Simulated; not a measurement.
Electron–phonon coupling and T_c of HfH₂ — the program, plane waves and PAW

Space group I4/mmm (No. 139), 3 atoms in the cell of the first input below: a = 3.275 Å, b = 3.275 Å, c = 3.275 Å, α = 115.52°, β = 115.52°, γ = 97.96°.

The cell was built from a prototype of a structure type listed for this compound, relaxed without spin–orbit coupling to zero pressure (pressure 0.0 GPa with this functional, without spin–orbit coupling). Functional: PBE.

Input:

```yaml
crystal:
  lattice:
    - [-1.7472099213, 1.7472099213, 2.1495388109]
    - [1.7472099213, -1.7472099213, 2.1495388109]
    - [1.7472099213, 1.7472099213, -2.1495388109]
  atoms:
    - { symbol: Hf, position: [0.0, 0.0, 0.0] }
    - { symbol: H, position: [0.75, 0.25, 0.5] }
    - { symbol: H, position: [0.25, 0.75, 0.5] }
basis:
  ecutwfc: 420
  ecutrho_ratio: 4
kpoints:
  mp_grid: { grid: [14, 14, 14] }
hamiltonian:
  xc: pbe
scf:
  occupations: { method: methfessel_paxton, width: 0.2 }
output: {}
phonons:
  supercell: [2, 2, 2]
  qpath:
    path:
      - [[0.0, 0.0, 0.0], [0.0, 0.0, 0.5], [0.25, 0.25, 0.25], [0.0, 0.5, 0.0], [0.0, 0.0, 0.0], [0.5, 0.5, -0.5], [0.41517321, 0.58482679, -0.41517321]]
      - [[-0.41517321, 0.41517321, 0.41517321], [0.0, 0.0, 0.0]]
      - [[0.0, 0.0, 0.5], [-0.33034641, 0.33034641, 0.5]]
      - [[0.5, 0.5, -0.33034641], [0.5, 0.5, -0.5]]
    npoints: 6
  electrical_resistivity: { mesh: [28, 28, 28], temperatures: [50, 100, 200, 300, 500] }
  superconductivity: { mesh: [28, 28, 28], eliashberg_equations: false }
```

```bash
dft run input.yaml --threads 8 --pin off --max-ram 15360MiB --backend cpu --events-out ev --progress --plain --runs-dir out
```

Time: 4.3 min on 8 threads of Arm Neoverse V2, with other jobs on the host, peak memory 3.7 GiB.

On the finest mesh λ = 0.1751, ω_log = 21.351 meV, N(E_F) = 0.239 states per eV, spin and cell. λ by mesh: 28×28×28 0.175, 14×14×14 0.170, 7×7×7 0.167.

Problem. What T_c does McMillan's formula in the Allen–Dynes form give for μ* = 0.10?

Solution. T_c = (ω_log/1.2) exp[−1.04(1+λ)/(λ − μ*(1+0.62λ))] = (247.77 K/1.2) × exp(−1.2221/0.0642) = a value under 10^-5 K, that is no superconductivity at this level.

Caveats: no spin-orbit coupling, which matters for these elements; small supercell, couplings not converged in it.

The coupling in HfH₂ is very weak: λ = 0.1751 only modestly exceeds the Coulomb pseudopotential, so the exponent suppresses T_c to a negligible value. The exact figure means little in this regime, but the spread of λ between meshes is far too small to alter the outcome.

The likely reason is electronic. In a group 4 dihydride the hydrogen-derived bonding states lie well below the Fermi level, and the few states at it are mainly Hf 5d. Hydrogen motion therefore perturbs the conduction electrons little, and the light atoms bring high frequencies without strong coupling. The low ω_log of 21.351 meV fits this picture, since it suggests that much of the coupling comes from heavy-metal vibrations rather than hydrogen optical modes. The small N(E_F) also limits λ; the tetragonal distortion probably contributes by splitting d bands that would lie at the Fermi level in the cubic fluorite structure. Without a calculation for the cubic phase, however, the share of the distortion in the weak coupling remains open.
